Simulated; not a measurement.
## Be2CdO3: a bulk modulus from differences

It was reached by relaxing an invented guess, and it needn't be the stable form of this composition.

All numbers below come from DFT PBE, scalar-relativistic, plane waves, PAW. Cutoff 420 eV, Γ-centred 6×6×6 mesh (12-atom cell), Gaussian smearing of 0.02 eV, no spin polarisation.

```cif
data_structure
_symmetry_space_group_name_H-M 'P 1'
_symmetry_Int_Tables_number 1
_cell_length_a 5.2353
_cell_length_b 5.2353
_cell_length_c 4.7272
_cell_angle_alpha 90.000
_cell_angle_beta 90.000
_cell_angle_gamma 59.427
_cell_volume 111.55
loop_
_atom_site_label
_atom_site_type_symbol
_atom_site_fract_x
_atom_site_fract_y
_atom_site_fract_z
_atom_site_occupancy
Be1 Be 0.47475 0.16558 0.99643 1
Be2 Be 0.16558 0.47475 0.49643 1
Be3 Be 0.52525 0.83442 0.49643 1
Be4 Be 0.83442 0.52525 0.99643 1
Cd1 Cd 0.18880 0.81120 0.01296 1
Cd2 Cd 0.81120 0.18880 0.51296 1
O1 O 0.15920 0.41913 0.14741 1
O2 O 0.58087 0.84080 0.14741 1
O3 O 0.74691 0.25309 0.03966 1
O4 O 0.41913 0.15920 0.64741 1
O5 O 0.84080 0.58087 0.64741 1
O6 O 0.25309 0.74691 0.53966 1
```

The cell was set to several volumes, with shape and atoms relaxed at each where symmetry leaves them free. Pressure is positive in compression, and energies count from the lowest row.

```csv
row,V (Å³/atom),P (GPa),ΔE (meV/atom),gap on mesh (eV)
1,8.180,26.30,82.4,2.20
2,8.459,18.18,43.9,2.15
3,8.738,?,?,?
4,9.017,5.17,4.4,2.05
5,9.296,-0.01,0.0,2.00
6,9.575,-4.49,4.0,1.94
7,9.854,-8.35,15.3,1.89
8,10.225,-12.68,39.8,1.81
```

Task: Find B = −V·ΔP/ΔV from rows 4 and 6 and from rows 1 and 2, and from the two its slope B′ and its value B0 at zero pressure.

Result: Rows 4 and 6 give −(9.017 + 9.575)/2 × (-4.49 − (5.17))/(9.575 − 9.017) = 160.9 GPa at a mean pressure of 0.34 GPa. Rows 1 and 2 give −(8.180 + 8.459)/2 × (18.18 − (26.30))/(8.459 − 8.180) = 242.1 GPa at a mean pressure of 22.24 GPa. So B′ = (242.1 − 160.9)/(22.24 − (0.34)) = 3.71 and B0 = 160.9 − 3.71 × (0.34) = 159.6 GPa. A third-order Birch–Murnaghan fit to all the energies gives B0 = 160.4 GPa and B′ = 3.9.

Task: Estimate the pressure and energy of row 3.

Result: From row 5, V0 = 9.296 × (1 + (-0.01)/159.6) = 9.295 Å³/atom. Murnaghan's form P = (B0/B′)·[(V0/V)^B′ − 1] gives (159.6/3.71) × [(9.295/8.738)^3.71 − 1] = 11.08 GPa; the computed pressure is 11.19 GPa, so the estimate is off by -0.11 GPa. The work of compression from row 4, with the mean of the two pressures, gives ΔE = 4.4 + (11.08 + 5.17)/2 × (9.017 − 8.738)/160.2 × 1000 = 18.6 meV/atom (1 eV/Å³ = 160.2 GPa); the computed value is 18.5 meV/atom.

Task: Fit the gap against pressure through the other rows and estimate it at the computed pressure of row 3.

Result: Over the 7 rows the mean pressure is 3.4457 GPa and the mean gap is 2.006 eV. The sums of products of deviations are S_xx = 1216 and S_xy = 11.7, so the slope is 11.7/1216 = 0.009622 (r = 0.98, rms misfit 0.02 eV). At 11.19 GPa the line gives 2.006 + (0.009622) × (11.19 − 3.4457) = 2.08 eV. The computed value is 2.10 eV, so the line is off by -0.02 eV, less than the largest miss among the fitted rows (0.04 eV).

Kohn–Sham gaps at this level usually fall short of measured ones. All volumes keep the k mesh of the relaxed cell. A later test with randomly moved atoms came back to the same energy, though modes that don't fit the test's cell weren't probed.

Wall-clock times with 12 atoms in the input, where recorded: PBE cell relaxation (2 runs), 56 s to 2 min each; PBE fixed-volume relaxation (7 runs), 99 s to 2.5 min each. They ran on one thread of Intel Xeon Platinum 8259CL (Skylake/Cascade Lake). Launch command: `dft run input.yaml --threads 1 --pin off --max-ram 2560MiB --backend cpu --events-out ev --progress --plain --runs-dir out`. Each time covers all that its run computed. The hosts were shared, so the times are rough. The program was a development build.
